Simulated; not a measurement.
**NbTe8Mo3 and its competing phases**

All numbers below come from DFT PBE, scalar-relativistic, plane waves, PAW. All cells share a 420 eV cutoff and Γ-centred k meshes spaced at most about 0.3 Å⁻¹ (about 0.25 or finer for metals, 2π included). Cells run with spin keep no moment; the others have no spin polarisation.

The zero of energy is the elements' standard structures at the same level; no fitted shifts are applied.

Temperature and zero-point effects are left out. For metals, differences of a few meV/atom aren't resolved. Weakly bound directions are ill-defined at this level, which has no dispersion term (NbTe8Mo3 P-6m2, Te2Mo P6_3/mmc, NbTe2 C2/m). These runs have no spin–orbit coupling, which can matter for Te. The reference form of Te is held partly by dispersion forces, which this level lacks.

The competitors are the elements and 10 reference phases of this chemical system (from databases or known types, among them Nb2Te3, Nb3Te, Nb3Te4, Nb5Te4, NbTe, NbTe2, NbTe4, Te2Mo), relaxed at the same level; other known phases may be missing.

The candidate was reached from: Nb and Mo ordered on 2H molybdenite sites.

```cif
data_structure
_symmetry_space_group_name_H-M 'P-6m2'
_symmetry_Int_Tables_number 187
_cell_length_a 3.5900
_cell_length_b 3.5900
_cell_length_c 29.9914
_cell_angle_alpha 90.000
_cell_angle_beta 90.000
_cell_angle_gamma 120.000
_cell_volume 334.75
loop_
_atom_site_label
_atom_site_type_symbol
_atom_site_symmetry_multiplicity
_atom_site_Wyckoff_symbol
_atom_site_fract_x
_atom_site_fract_y
_atom_site_fract_z
_atom_site_occupancy
Nb1 Nb 1 f 0.66667 0.33333 0.50000 1
Te1 Te 2 h 0.33333 0.66667 0.94011 1
Te2 Te 2 h 0.33333 0.66667 0.43728 1
Te3 Te 2 i 0.66667 0.33333 0.68902 1
Te4 Te 2 i 0.66667 0.33333 0.19121 1
Mo1 Mo 2 h 0.33333 0.66667 0.74889 1
Mo2 Mo 1 e 0.66667 0.33333 0.00000 1
```

**Question.** Is it stable, and against what?

**Answer.** Not stable. Its formation energy is -0.305 eV/atom. The lowest competing mixture at this composition is this:

| phase | space group | source | share of atoms | ΔE_f (eV/atom) |
| --- | --- | --- | --- | --- |
| Te2Mo | P6_3/mmc (No. 194) | Materials Project | 0.7500 | -0.267 |
| NbTe2 | C2/m (No. 12) | COD | 0.2500 | -0.462 |

The mixture lies at -0.316 eV/atom, and the candidate lies 11 meV/atom above it. The candidate matches no cell in the subsets of the Crystallography Open Database and the Materials Project at hand. Such a margin is small enough for a metastable phase. Whether it is a true minimum wasn't tested by phonons.
